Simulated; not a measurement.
## A trial form of Hf₃O

Method: DFT PBE, scalar-relativistic, plane waves, PAW. Cutoff 420 eV, Gaussian smearing, Γ-centred meshes. Cell and atoms relax first on a coarse mesh, the cell is then made exact in the group found at 0.06 to 0.08 Å, and last on a converged mesh; the steps can't lower the symmetry of their start. No spin polarisation.

The guess for Hf₃O was proposed by analogy with related compounds (P-31c, No. 163). Its size is a guess.

```cif
data_structure
_symmetry_space_group_name_H-M 'P-31c'
_symmetry_Int_Tables_number 163
_cell_length_a 5.5000
_cell_length_b 5.5000
_cell_length_c 10.0000
_cell_angle_alpha 90.000
_cell_angle_beta 90.000
_cell_angle_gamma 120.000
_cell_volume 261.97
loop_
_atom_site_label
_atom_site_type_symbol
_atom_site_symmetry_multiplicity
_atom_site_Wyckoff_symbol
_atom_site_fract_x
_atom_site_fract_y
_atom_site_fract_z
_atom_site_occupancy
Hf1 Hf 12 i 0.66670 0.66670 0.12500 1
O1 O 2 b 0.00000 0.00000 0.00000 1
O2 O 2 c 0.33333 0.66667 0.25000 1
```

The zero of energy is the elements' standard structures at the same level (O₂ as a molecule); no fitted shifts are applied.

Task: Describe the relaxed structure.

Result: The symmetry stays P-31c (No. 163). The volume per atom grows by 6.2 %, from 16.4 to 17.4 Å³. The shortest distance goes from 2.22 Å (Hf–O) to 2.26 Å (Hf–O). Conventional cell: a = 5.593 Å, c = 10.270 Å. Hf is surrounded by 2 O at 2.26 Å and 12 Hf at 3.16–3.26 Å; around O on a site of symmetry -3 lie 6 Hf at 2.26 Å; O on a site of symmetry 32 is surrounded by 6 Hf at 2.26 Å.

```cif
data_structure
_symmetry_space_group_name_H-M 'P-31c'
_symmetry_Int_Tables_number 163
_cell_length_a 5.5934
_cell_length_b 5.5934
_cell_length_c 10.2698
_cell_angle_alpha 90.000
_cell_angle_beta 90.000
_cell_angle_gamma 120.000
_cell_volume 278.26
loop_
_atom_site_label
_atom_site_type_symbol
_atom_site_symmetry_multiplicity
_atom_site_Wyckoff_symbol
_atom_site_fract_x
_atom_site_fract_y
_atom_site_fract_z
_atom_site_occupancy
Hf1 Hf 12 i 0.66551 0.66874 0.12423 1
O1 O 2 b 0.00000 0.00000 0.00000 1
O2 O 2 c 0.33333 0.66667 0.25000 1
```

Task: Give its energy and gap.

Result: The formation energy is −1.32 eV/atom and the gap on the 6×6×4 mesh of the 16-atom cell is 0 eV (a metal).

It lies below the elements, which doesn't yet make it stable against other compounds or structures.

The last run used Gaussian smearing of 0.10 eV. Spin–orbit coupling, which can matter for Hf, is left out. Symmetry constrained the relaxation, so the result can be a saddle point.

Time and hardware: of two of the runs behind this (PBE cell relaxation; inputs of 16 atoms), the shorter needed 3 min of wall time and the longer 9.3 min, on one thread of Arm Neoverse V2. Launch command: `dft run input.yaml --threads 1 --pin off --max-ram 2560MiB --backend cpu --events-out ev --progress --plain --runs-dir out`. The hosts were shared with other jobs. The program was a development build.
